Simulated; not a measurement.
Molecular dynamics on a 1×1×1 supercell (4 atoms) of GaBSb2 (ordering on zincblende), relaxed with r2SCAN. Forces come from PBEsol: a Nosé-Hoover thermostat at fixed volume, 1300 K, steps of 2 fs. Classical nuclei, no spin polarisation; a few dozen steps show the first response, not equilibrium. The structure comes from a prototype and may be hypothetical.

```yaml
crystal:
  lattice:
    - [2.0105223719, 1.1607756326, 6.6608454664]
    - [-2.0105223719, 1.1607756326, 6.6608454664]
    - [0.0, -2.3215512653, 6.6608454664]
  atoms:
    - { symbol: B, position: [0.9990298534, -0.0009701466, -0.0009701466] }
    - { symbol: Ga, position: [0.4989202954, 0.4989202954, 0.4989202954] }
    - { symbol: Sb, position: [0.3673575981, 0.3673575981, 0.3673575981] }
    - { symbol: Sb, position: [0.8846922531, 0.8846922531, 0.8846922531] }
kpoints:
  mp_grid: { grid: [4, 4, 4] }
hamiltonian:
  xc: pbesol
scf:
  occupations: { method: fermi_dirac, width: 0.112 }
md:
  ensemble: nvt_nose_hoover
  temperature: 1300
  timestep: 2.0
  n_steps: 30
  initial_velocities: maxwell_boltzmann
  seed: 4274
```

Run as `dft run input.yaml --threads 4 --pin off --max-ram 3686MiB --backend cpu --events-out ev --progress --plain --runs-dir out`. Wall time 76 s on 4 threads of Arm Neoverse N1, with other jobs on the host; peak host memory 0.45 GiB.

```tsv
step	t (fs)	T (K)	free energy F from step 0 (meV/atom)	kinetic energy (meV/atom)	largest force (eV/Å)
0	0	1300	0.0	126.0	0.28
1	2	1281	1.9	124.2	0.44
2	4	1224	7.5	118.6	0.79
3	6	1136	16.0	110.1	1.13
4	8	1030	26.4	99.8	1.43
5	10	920	37.2	89.2	1.67
6	12	822	46.8	79.7	1.83
7	14	747	54.2	72.4	1.89
8	16	701	58.7	68.0	1.85
9	18	682	60.6	66.1	1.72
10	20	684	60.6	66.3	1.66
11	22	694	59.6	67.3	1.60
12	24	705	58.7	68.4	1.55
13	26	709	58.5	68.8	1.51
14	28	704	59.3	68.2	1.50
15	30	689	61.0	66.8	1.49
16	32	667	63.5	64.6	1.51
17	34	641	66.3	62.2	1.50
18	36	614	69.2	59.5	1.49
19	38	587	72.2	56.9	1.46
20	40	559	75.2	54.2	1.43
21	42	531	78.3	51.5	1.39
22	44	502	81.4	48.7	1.34
23	46	473	84.6	45.9	1.40
24	48	446	87.7	43.2	1.50
25	50	424	90.2	41.1	1.62
26	52	412	91.8	39.9	1.73
27	54	416	91.8	40.3	1.82
28	56	439	90.0	42.6	1.88
29	58	484	86.1	46.9	1.88
30	60	546	80.7	52.9	1.82
```

The temperature starts at 1300 K, is lowest at step 26 (412 K, 52 fs) and ends at 546 K. The thermostat hasn't had time to restore it. The atoms start on their lattice sites with kinetic energy alone, so much of it first passes into potential energy. By the last step the atoms have moved 0.16 Å in the root mean square, the drift of the whole cell taken out, 0.18 Å at most.

Positions (Å) and forces (eV/Å) at step 30:
```
B    1.896   1.185   6.762     1.109   0.799  -0.665
Ga   0.110  -0.034   9.910    -0.824  -0.301   0.192
Sb   0.001   0.125   7.230    -1.089  -0.843   1.192
Sb  -0.053  -0.108  17.813     0.805   0.346  -0.719
```

Overlapping bands make a metal at that level, for which these meshes are coarse; small forces, stresses and energy differences are uncertain. A small overlap in a semilocal functional can be an artefact that a hybrid or GW lifts.
